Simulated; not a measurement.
Is this La₃LuO₆ structure a true minimum?

The structure comes from a generated guess, relaxed at this level; another structure or a mixture of phases may lie lower.

The calculation used an electronic-structure code, DFT PBE, scalar-relativistic, plane waves, PAW. Cutoff 420 eV; k points 6×6×2 on the computed 10-atom cell (Γ-centred); Gaussian smearing, width 0.02 eV; no spin polarisation.

The cell below (10 atoms, space group P3m1 (No. 156)) is relaxed within its symmetry.

```
La Lu O
1.0
     3.86572    0.00000    0.00000
    -1.93286    3.34781    0.00000
     0.00000    0.00000   12.17553
La Lu O
3 1 6
Direct
  0.66667 0.33333 0.37135
  0.66667 0.33333 0.89229
  0.33333 0.66667 0.62880
  0.33333 0.66667 0.12982
  0.66667 0.33333 0.16405
  0.66667 0.33333 0.67900
  0.33333 0.66667 0.30796
  0.33333 0.66667 0.82862
  0.00000 0.00000 0.00823
  0.00000 0.00000 0.48989
```

For the test it was strained at random (σ = 1.5 % a component), the atoms were moved at random (σ = 0.15 Å), and all was relaxed again on a coarse 6×6×1 mesh (in the run’s order of axes) with 0.10 eV smearing, with no symmetry imposed.

Task: Is the structure stable against such a distortion?

Result: It returns, within 1 meV/atom of the unmoved cell on that mesh and with the same symmetry when read at 0.1 Å (Cm at 0.01 Å, so small strains and shifts remain). So it is stable against the distortions that fit this cell and that this random move excites. Modes that don't fit the cell aren't tested.

Wall time of the runs with 10 atoms in the input, where recorded: PBE single point, 9.8 s; PBE cell relaxation (2 runs), 1.8 to 5 min each. They ran on one thread of Intel Xeon at 2.7 GHz. Launch command: `dft run input.yaml --threads 1 --pin off --max-ram 2560MiB --backend cpu --events-out ev --progress --plain --runs-dir out`. Each time covers all that its run computed. The hosts were shared, and the program was a development build.
